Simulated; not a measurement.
The elements of this relaxed trial crystal are hidden behind letters.

```
lattice vectors (Å)
   3.5779    0.0000    0.0000
  -1.7889    3.0985    0.0000
   0.0000    0.0000    8.5951
fractional positions
X 0.3333 0.6667 0.6763
X 0.6667 0.3333 0.3237
Z 0.0000 0.0000 0.0000
Q 0.3333 0.6667 0.9287
Q 0.6667 0.3333 0.5883
Q 0.0000 0.0000 0.2362
Q 0.0000 0.0000 0.7638
Q 0.3333 0.6667 0.4117
Q 0.6667 0.3333 0.0713
```

Computed with an electronic-structure code, DFT PBE, scalar-relativistic, plane waves, PAW. Plane waves to 420 eV, a 12×12×4 mesh through Γ for the 9-atom cell and 0.02 eV Gaussian smearing; no spin polarisation.

* Space group: P-3m1 (No. 164)
* Conventional cell: a = 3.578 Å, c = 8.595 Å
* Volume per atom: 10.59 Å³
* Density: 5.69 g/cm³
* Formation energy: −3.130 eV/atom
* Gap on the 12×12×4 mesh of the 9-atom cell: 1.92 eV

Energies are uncorrected and count from the elements' standard states at the same level.

Question: X is a d-block element of period 5, Z is a d-block element of period 4 and Q is a p-block element of period 2. Which elements are they?

Answer: X = Zr, Z = Ti, Q = O, so the formula is Zr2TiO6. Density times volume gives a mean mass of 5.69 × 10.59/1.6605 = 36.3 u per atom, and this set has 36.3 u. Around Zr lie 8 O at 2.17–2.27 Å and 3 Ti at 3.47 Å; Ti has 2 O at 2.03 Å, 6 O at 2.15 Å and 6 Zr at 3.47 Å; O on its first site has 3 Ti at 2.15 Å, 1 Zr at 2.17 Å and 6 O at 2.40–2.51 Å; 2 more sites not described. Other sets within the hints have nearly the same mass, so mass alone doesn't settle it; this one was computed.

Kohn–Sham gaps at this level usually fall short of measured ones. A later test with randomly moved atoms led to a structure 10 meV/atom lower, so this end is a saddle point or a shallow minimum.

Wall-clock times with 9 atoms in the input, where recorded: PBE single point, 17 s; PBE cell relaxation (2 runs), 64 to 75 s each. They ran on one thread of Arm Neoverse V2. Launch command: `dft run input.yaml --threads 1 --pin off --max-ram 2560MiB --backend cpu --events-out ev --progress --plain --runs-dir out`. This isn't a like-for-like benchmark. The hosts were shared with other jobs. The program was a development build.
